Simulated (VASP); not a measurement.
# K3HO (Pm-3m) in VASP: further runs

Runs on K3HO. Level: PBE. Tasks: single point.

Everything below comes from runs of VASP 6.6.1. Logs are shortened: lines on timing, memory, paths and dates and some standing lists are left out, and cuts for length are marked.

## 1. The structure

The structure is cubic, space group Pm-3m (No. 221). The conventional cell has a = 5.560 Å, b = 5.560 Å, c = 5.560 Å, α = 90.00°, β = 90.00°, γ = 90.00°. H (site symmetry m-3m) is surrounded by 12 K at 3.93 Å. Around O (site symmetry m-3m) lie 6 K at 2.78 Å. Around K (site symmetry 4/mmm) lie 2 O at 2.78 Å.

The cell comes from a database or a generator and needn't be the stable form of this composition.

## 2. Single point, PBE

INCAR

```
SYSTEM = K3HO
ALGO = Fast
EDIFF = 1E-7
ENCUT = 520
GGA = PE
ISIF = 2
ISMEAR = 0
LASPH = .TRUE.
LCHARG = .FALSE.
LREAL = .FALSE.
LWAVE = .FALSE.
NBANDS = 25
NELM = 60
PREC = Accurate
SIGMA = 0.05
```

KPOINTS

```
k-points
0
G
  4 4 4
  0 0 0
```

POSCAR

```
K3HO
1.0
    5.5600000000      0.0000000000      0.0000000000
    0.0000000000      5.5600000000      0.0000000000
    0.0000000000      0.0000000000      5.5600000000
H O K
1 1 3
Direct
    0.0000000000      0.0000000000      0.0000000000
    0.5000000000      0.5000000000      0.5000000000
    0.5000000000      0.5000000000      0.0000000000
    0.5000000000      0.0000000000      0.5000000000
    0.0000000000      0.5000000000      0.5000000000
```

Potentials or basis: VASP PAW PBE potentials, release 64 (H, O, K_sv).

The run is started by

```console
cat potpaw_PBE.64/H/POTCAR potpaw_PBE.64/O/POTCAR potpaw_PBE.64/K_sv/POTCAR > POTCAR
mpirun -np 1 vasp_std > vasp.out
```

OUTCAR:

```text
SYSTEM = K3HO
   EDIFF = 1E-7
   ENCUT = 520
   GGA = PE
   ISIF = 2
   ISMEAR = 0
   LASPH = .TRUE.
   LREAL = .FALSE.
   NELM = 60
   PREC = Accurate

 ion  position               nearest neighbor table
   1  0.000  0.000  0.000-
   2  0.500  0.500  0.500-   3 2.78   4 2.78   5 2.78   3 2.78   4 2.78   5 2.78
   3  0.500  0.500  0.000-   2 2.78   2 2.78
   4  0.500  0.000  0.500-   2 2.78   2 2.78
   5  0.000  0.500  0.500-   2 2.78   2 2.78

  LATTYP: Found a simple cubic cell.
 ALAT       =     5.5600000000

  Lattice vectors:

 A1 = (   5.5600000000,   0.0000000000,   0.0000000000)
 A2 = (   0.0000000000,   5.5600000000,   0.0000000000)
 A3 = (   0.0000000000,   0.0000000000,   5.5600000000)

Analysis of symmetry for initial positions (statically):
=====================================================================
 Subroutine PRICEL returns:
 Original cell was already a primitive cell.

 Routine SETGRP: Setting up the symmetry group for a
 simple cubic supercell.

 Subroutine GETGRP returns: Found 48 space group operations
 (whereof 48 operations were pure point group operations)
 out of a pool of 48 trial point group operations.

The static configuration has the point symmetry O_h .

Analysis of symmetry for dynamics (positions and initial velocities):
=====================================================================
 Subroutine PRICEL returns:
 Original cell was already a primitive cell.

 Routine SETGRP: Setting up the symmetry group for a
 simple cubic supercell.

 Subroutine GETGRP returns: Found 48 space group operations
 (whereof 48 operations were pure point group operations)
 out of a pool of 48 trial point group operations.

The dynamic configuration has the point symmetry O_h .

 Subroutine INISYM returns: Found 48 space group operations
 (whereof 48 operations are pure point group operations),
 and found     1 'primitive' translations

----------------------------------------------------------------------------------------

                                     Primitive cell

  volume of cell :     171.8796

  direct lattice vectors                    reciprocal lattice vectors
     5.560000000  0.000000000  0.000000000     0.179856115  0.000000000  0.000000000
     0.000000000  5.560000000  0.000000000     0.000000000  0.179856115  0.000000000
     0.000000000  0.000000000  5.560000000     0.000000000  0.000000000  0.179856115

  length of vectors
     5.560000000  5.560000000  5.560000000     0.179856115  0.179856115  0.179856115

  position of ions in fractional coordinates (direct lattice)
     0.000000000  0.000000000  0.000000000
     0.500000000  0.500000000  0.500000000
     0.500000000  0.500000000  0.000000000
     0.500000000  0.000000000  0.500000000
     0.000000000  0.500000000  0.500000000

  ion indices of the primitive-cell ions
   primitive index   ion index
                 1           1
                 2           2
                 3           3
                 4           4
                 5           5

----------------------------------------------------------------------------------------

 KPOINTS: k-points

Automatic generation of k-mesh.
 Grid dimensions read from file:
 generate k-points for:    4    4    4

 Generating k-lattice:

  Cartesian coordinates                     Fractional coordinates (reciprocal lattice)
     0.044964029  0.000000000  0.000000000     0.250000000  0.000000000  0.000000000
     0.000000000  0.044964029  0.000000000     0.000000000  0.250000000  0.000000000
     0.000000000  0.000000000  0.044964029     0.000000000  0.000000000  0.250000000

  Length of vectors
     0.044964029  0.044964029  0.044964029

  Shift w.r.t. Gamma in fractional coordinates (k-lattice)
     0.000000000  0.000000000  0.000000000

 Subroutine IBZKPT returns following result:
 ===========================================

 Found     10 irreducible k-points:

 Following reciprocal coordinates:
            Coordinates               Weight
  0.000000  0.000000  0.000000      1.000000
  0.250000  0.000000  0.000000      6.000000
  0.500000  0.000000  0.000000      3.000000
  0.250000  0.250000  0.000000     12.000000
  0.500000  0.250000  0.000000     12.000000
  0.500000  0.500000  0.000000      3.000000
  0.250000  0.250000  0.250000      8.000000
  0.500000  0.250000  0.250000     12.000000
  0.500000  0.500000  0.250000      6.000000
  0.500000  0.500000  0.500000      1.000000
   k-points           NKPTS =     10   k-points in BZ     NKDIM =     10   number of bands    NBANDS=     25
   number of dos      NEDOS =    301   number of ions     NIONS =      5
   total plane-waves  NPLWV =  74088
   dimension x,y,z NGX =    42 NGY =   42 NGZ =   42
   dimension x,y,z NGXF=    84 NGYF=   84 NGZF=   84
   ions per type =               1   1   3
   NGX,Y,Z   is equivalent  to a cutoff of  12.56, 12.56, 12.56 a.u.
   NGXF,Y,Z  is equivalent  to a cutoff of  25.12, 25.12, 25.12 a.u.
 SYSTEM =  K3HO
   PREC   = accura    normal or accurate (medium, high low for compatibility)
   ISTART =      0    job   : 0-new  1-cont  2-samecut
   ICHARG =      2    charge: 1-file 2-atom 10-const
   ISPIN  =      1    spin polarized calculation?
   LNONCOLLINEAR =      F non collinear calculations
   LSORBIT =      F    spin-orbit coupling
   LASPH  =      T    aspherical Exc in radial PAW
   ENCUT  =  520.0 eV  38.22 Ry    6.18 a.u.  10.34 10.34 10.34*2*pi/ulx,y,z
   NELM   =     60;   NELMIN=  2; NELMDL= -5     # of ELM steps
   EDIFF  = 0.1E-06   stopping-criterion for ELM
   LREAL  =      F    real-space projection
   EDIFFG = 0.1E-05   stopping-criterion for IOM
   NSW    =      0    number of steps for IOM
   IBRION =     -1    ionic relax: 0-MD 1-quasi-New 2-CG
   NFREE  =      0    steps in history (QN), initial steepest desc. (CG)
   ISIF   =      2    stress and relaxation
   ISYM   =      2    0-nonsym 1-usesym 2-fastsym
   POTIM  = 0.5000    time-step for ionic-motion
   TEBEG  =    0.0;   TEEND  =   0.0 temperature during run
   PSTRESS=    0.0 pullay stress
   NELECT =      34.0000    total number of electrons
   NUPDOWN=      -1.0000    fix difference up-down
   EMIN   =  10.00;   EMAX   =-10.00  energy-range for DOS
   EFERMI =   0.00;   METHOD = LEGACY
   ISMEAR =     0;   SIGMA  =   0.05  broadening in eV -4-tet -1-fermi 0-gaus
   EFERMI_NEDOS =   21; number of points for ismear=-14 and -15
   IALGO  =     68    algorithm
   IMIX   =      4    mixing-type and parameters
     AMIX     =   0.40;   BMIX     =  1.00
     AMIX_MAG =   1.60;   BMIX_MAG =  1.00
  volume/ion in A,a.u.               =      34.38       231.98
  Fermi-wavevector in a.u.,A,eV,Ry     =   0.953878  1.802569 12.379723  0.909884
  Thomas-Fermi vector in A             =   2.082574
   LORBIT       =      0    0 simple, 1 ext, 2 COOP (PROOUT), +10 PAW based schemes
   GGA     = PE    functional components
   LHFCALC =     F    Hartree Fock is set to
   AEXX    =    0.0000 exact exchange contribution
   IVDW    =     0    specifies the selected vdW correction
   LEPSILON=     F    determine dielectric tensor
   LRPA    =     F    only Hartree local field effects (RPA)
 non-spin polarized calculation
 RMM-DIIS sequential band-by-band and
 Gauss-broadening in eV      SIGMA  =   0.05
  energy-cutoff  :      520.00
  volume of cell :      171.88
 maximum number of plane-waves:      4680
 NGX is ok and might be reduce to    42
   NGX = 21   NGY = 21   NGZ = 21

 number of electron      33.9999986 magnetization

 Free energy of the ion-electron system (eV)
  ---------------------------------------------------
  ext. energy  EPLUGINS =         0.00000000
  ---------------------------------------------------
  free energy    TOTEN  =       -14.29680487 eV

  energy without entropy =      -14.29680487  energy(sigma->0) =      -14.29680487

 E-fermi :  -0.5253     XC(G=0):  -6.3546

 val. band max:       -0.8315640822   @ k =   0.0000   0.0000   0.0000
 cond. band min:       0.7006178544   @ k =   0.5000   0.0000   0.0000
 fundamental gap:      1.5321819366
 Fermi energy:        -0.5253061708

 k-point     1 :       0.0000    0.0000    0.0000
  band No.  band energies     occupation
      1     -31.1901      2.00000
      2     -31.1494      2.00000
      3     -31.1494      2.00000
      4     -15.2237      2.00000
      5     -14.8360      2.00000
      6     -14.8360      2.00000
[... 17 lines left out ...]
     24       4.3065      0.00000
     25       4.3065      0.00000

 k-point     2 :       0.2500    0.0000    0.0000
  band No.  band energies     occupation
      1     -31.1848      2.00000
      2     -31.1544      2.00000
      3     -31.1493      2.00000
      4     -15.3836      2.00000
      5     -14.8210      2.00000
      6     -14.8210      2.00000
[... 17 lines left out ...]
     24       4.9020      0.00000
     25       4.9200      0.00000

 k-point     3 :       0.5000    0.0000    0.0000
  band No.  band energies     occupation
      1     -31.1765      2.00000
      2     -31.1626      2.00000
      3     -31.1493      2.00000
      4     -15.4983      2.00000
      5     -14.8065      2.00000
      6     -14.7976      2.00000
[... 17 lines left out ...]
     24       4.7107      0.00000
     25       5.4551      0.00000

 k-point     4 :       0.2500    0.2500    0.0000
  band No.  band energies     occupation
      1     -31.1802      2.00000
      2     -31.1559      2.00000
      3     -31.1522      2.00000
      4     -15.5104      2.00000
      5     -14.8392      2.00000
      6     -14.8079      2.00000
[... 17 lines left out ...]
     24       4.8488      0.00000
     25       5.0465      0.00000
[... 85 lines left out ...]
 k-point     8 :       0.5000    0.2500    0.2500
  band No.  band energies     occupation
      1     -31.1694      2.00000
      2     -31.1624      2.00000
      3     -31.1558      2.00000
      4     -15.7101      2.00000
      5     -14.8602      2.00000
      6     -14.8482      2.00000
[... 17 lines left out ...]
     24       4.5858      0.00000
     25       5.1411      0.00000

 k-point     9 :       0.5000    0.5000    0.2500
  band No.  band energies     occupation
      1     -31.1626      2.00000
      2     -31.1624      2.00000
      3     -31.1624      2.00000
      4     -15.7948      2.00000
      5     -14.8849      2.00000
      6     -14.8536      2.00000
[... 17 lines left out ...]
     24       4.3170      0.00000
     25       5.5209      0.00000

 k-point    10 :       0.5000    0.5000    0.5000
  band No.  band energies     occupation
      1     -31.1623      2.00000
      2     -31.1623      2.00000
      3     -31.1623      2.00000
      4     -15.8748      2.00000
      5     -14.8844      2.00000
      6     -14.8844      2.00000
[... 17 lines left out ...]
     24       4.4275      0.00000
     25       5.8988      0.00000

------------------------ aborting loop because EDIFF is reached ----------------------------------------

  FORCE on cell =-STRESS in cart. coord.  units (eV):
  Direction    XX          YY          ZZ          XY          YZ          ZX
  --------------------------------------------------------------------------------------
  -------------------------------------------------------------------------------------
  Total       -2.5247215     -2.5247215     -2.5247215      0.0000000     -0.0000000      0.0000000
  in kB      -23.5342133    -23.5342133    -23.5342133      0.0000000     -0.0000000      0.0000000
  external PRESSURE =     -23.5342133 kB  Pullay stress =       0.0000000 kB

 VOLUME and BASIS-vectors are now :
 -----------------------------------------------------------------------------
  energy-cutoff  :      520.00
  volume of cell :      171.88
      direct lattice vectors                 reciprocal lattice vectors
     5.560000000  0.000000000  0.000000000     0.179856115  0.000000000  0.000000000
     0.000000000  5.560000000  0.000000000     0.000000000  0.179856115  0.000000000
     0.000000000  0.000000000  5.560000000     0.000000000  0.000000000  0.179856115

 POSITION                                       TOTAL-FORCE (eV/Angst)
 -----------------------------------------------------------------------------------
      0.00000      0.00000      0.00000         0.000000      0.000000      0.000000
      2.78000      2.78000      2.78000         0.000000      0.000000      0.000000
      2.78000      2.78000      0.00000         0.000000      0.000000      0.000000
      2.78000      0.00000      2.78000         0.000000      0.000000      0.000000
      0.00000      2.78000      2.78000         0.000000      0.000000      0.000000
 -----------------------------------------------------------------------------------
    total drift:                                0.000000     -0.000000     -0.000000

  FREE ENERGIE OF THE ION-ELECTRON SYSTEM (eV)
  ---------------------------------------------------
  free  energy   TOTEN  =       -14.2968048684 eV

  energy  without entropy=      -14.2968048684  energy(sigma->0) =      -14.29680487
```

Run time: 67 s. Hardware: 1 thread of Intel Xeon Platinum 8488C (Sapphire Rapids), shared host; peak memory 0.25 GiB.

What came out:

| Quantity | Value |
| --- | --- |
| Free energy | -14.2968 eV |
| Pressure | -2.4 GPa |
| Band gap on the k mesh | 1.53 eV, indirect (least direct gap 1.58 eV) |

Levels at points of the mesh, in eV from the valence-band top:
```csv
k point,band 13,band 14,band 15,band 16,band 17,band 18,band 19,band 20,band 21,band 22
"(0.00, 0.00, 0.00)",-13.58,-1.65,0.00,0.00,0.00,2.47,3.50,3.50,4.84,4.84
"(0.50, 0.00, 0.00)",-13.27,-1.37,-0.38,-0.05,-0.05,1.53,3.61,4.27,4.27,4.40
"(0.50, 0.50, 0.00)",-13.11,-1.08,-0.61,-0.61,-0.11,2.55,2.55,4.07,4.41,4.64
"(0.50, 0.50, 0.50)",-12.98,-1.04,-0.65,-0.65,-0.65,3.33,3.33,3.33,4.22,4.22
```

A k mesh can miss the band edges.

(Continued in part 2 of 2.)
